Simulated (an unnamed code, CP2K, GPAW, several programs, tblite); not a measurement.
## Many methods on one cell: Cu2S (antifluorite)

Cu2S built on the antifluorite prototype, relaxed with r2SCAN in the unnamed code, was computed with several methods. It is cubic, Fm-3m (No. 225); conventional cell a = 5.529 Å, 14.09 Å³ an atom. S is surrounded by 8 Cu at 2.39 Å; Cu is surrounded by 4 S at 2.39 Å. No spin polarisation. The prototype was imposed, so other structures may be more stable.

```xyz
3
Lattice="0.0000 2.7646 2.7646 2.7646 0.0000 2.7646 2.7646 2.7646 0.0000" Properties=species:S:1:pos:R:3 pbc="T T T"
S     0.0000    0.0000    0.0000
Cu    1.3823    1.3823    1.3823
Cu    4.1469    4.1469    4.1469
```

Gaps and times are for a single point on this cell; volume and bulk modulus come from each method's own relaxation or energy curve at fixed shape. Times are rough, from shared hosts (Arm Neoverse V1), and each method has its own mesh and cell size. A star marks a curve whose lowest point is an end point. GFN1-xTB (tblite), GFN2-xTB (tblite) treat a cluster of cells at its zone centre, which samples few k points: where these miss a band edge, the gap comes out too large for that reason alone. Gaps from k meshes are read at a limited set of points (mesh, symmetry points, PBE's band edges), so each method's own least gap may be somewhat smaller. xTB and the PM methods were fitted mostly to molecules, and can miss a solid's gap by electronvolts. Minimal bases can be far off for gaps. d marks a direct gap, i an indirect one (no mark: not told apart), a dash a value that wasn't computed or didn't pass its checks.

| method | kind | gap (eV) | own volume (Å³/atom) | bulk modulus (GPa) | atoms computed | processor time |
| --- | --- | --- | --- | --- | --- | --- |
| light PBE (260 eV and a coarse mesh) | light plane-wave | 0 | – | – | 3 | 1.1 s |
| PBE | semilocal | 0 | 14.46 | 97 | 3 | 2.5 s |
| PBE/single zeta (GPAW) | small basis | overlap 0.41 | – | – | 3 | – |
| r2SCAN | semilocal | 0 | 14.09 | 108 | 3 | 6.2 s |
| GFN1-xTB (tblite) | tight binding | 0 | 15.61* | 96* | 96 | – |
| GFN2-xTB (tblite) | tight binding | 0 | 14.07 | 71 | 96 | – |
| PBE/SZV (CP2K) | small basis | 0 | 15.76* | 90* | 3 | – |
| PBE/DZVP (CP2K) | small basis | 0 | 14.68 | 90 | 3 | – |

Volumes against r2SCAN's: PBE +2.6 %, GFN2-xTB (tblite) -0.1 %, PBE/DZVP (CP2K) +4.2 %.

Runs without a result: PM7 (MOPAC) (single point).

With PBE and r2SCAN the bands overlap or touch, or nearly. Semilocal functionals can close a real gap, so this doesn't show a metal; small gaps of other methods may in turn close between the points read or with spin-orbit coupling, and the solid may be a semimetal.
